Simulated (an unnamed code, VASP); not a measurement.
# Two plane-wave programs on MoS2

```xyz
3
Lattice="3.1252 0.0000 0.0000 -1.5626 2.7065 0.0000 0.0000 0.0000 27.6140" Properties=species:S:1:pos:R:3 pbc="T T T"
S     1.5626    0.9022   16.6111
S     1.5626    0.9022   19.8264
Mo    0.0000    1.8043   18.2767
```

Alike in both runs: task single point; functional PBEsol; dispersion D4; k mesh 12 × 12 × 1; occupations gaussian, width 0.04 eV; no spin polarisation.

|  | VASP | unnamed code |
| --- | --- | --- |
| version | VASP 6.6.1 | unnamed code |
| potentials or method | VASP PAW PBE potentials, release 64 (S, Mo_sv) | scalar-relativistic, plane waves, PAW |
| plane-wave cutoff (eV) | 520 | 420 |
| valence electrons in the cell | 26 | 26 |

|  | VASP | unnamed code | unnamed code less VASP |
| --- | --- | --- | --- |
| gap on the k mesh at the Fermi level (eV) | 1.72 | 1.72 | -0.003 |
| least direct gap on the mesh (eV) | 1.94 | 1.94 | -0.005 |
| rms of the force components (eV/Å) | 0.771 | 0.770 | -0.0004 |

The unnamed code warned: «pseudo_functional_mismatch».

Caveats: the PAW data sets were made with another functional, which shifts forces and pressure a little (VASP). A hybrid or GW would open this gap; PBEsol tends to underestimate it.

Cost of the runs:

|  | VASP | unnamed code |
| --- | --- | --- |
| wall time | not given | 2.3 s |
| run on | 1 core | 4 threads |
| processor | Intel Xeon Platinum 8488C (Sapphire Rapids) | Intel Xeon 6975P-C (Granite Rapids) |
| launch command | `mpirun -np 1 vasp_std > vasp.out` | `dft run input.yaml --threads 4 --pin off --max-ram 10240MiB --backend cpu --events-out ev --progress --plain --runs-dir out` |

Each time is that of a single run on a host shared with other jobs, which can slow it. A run may also have computed things that aren't shown. The unnamed code was a development build.
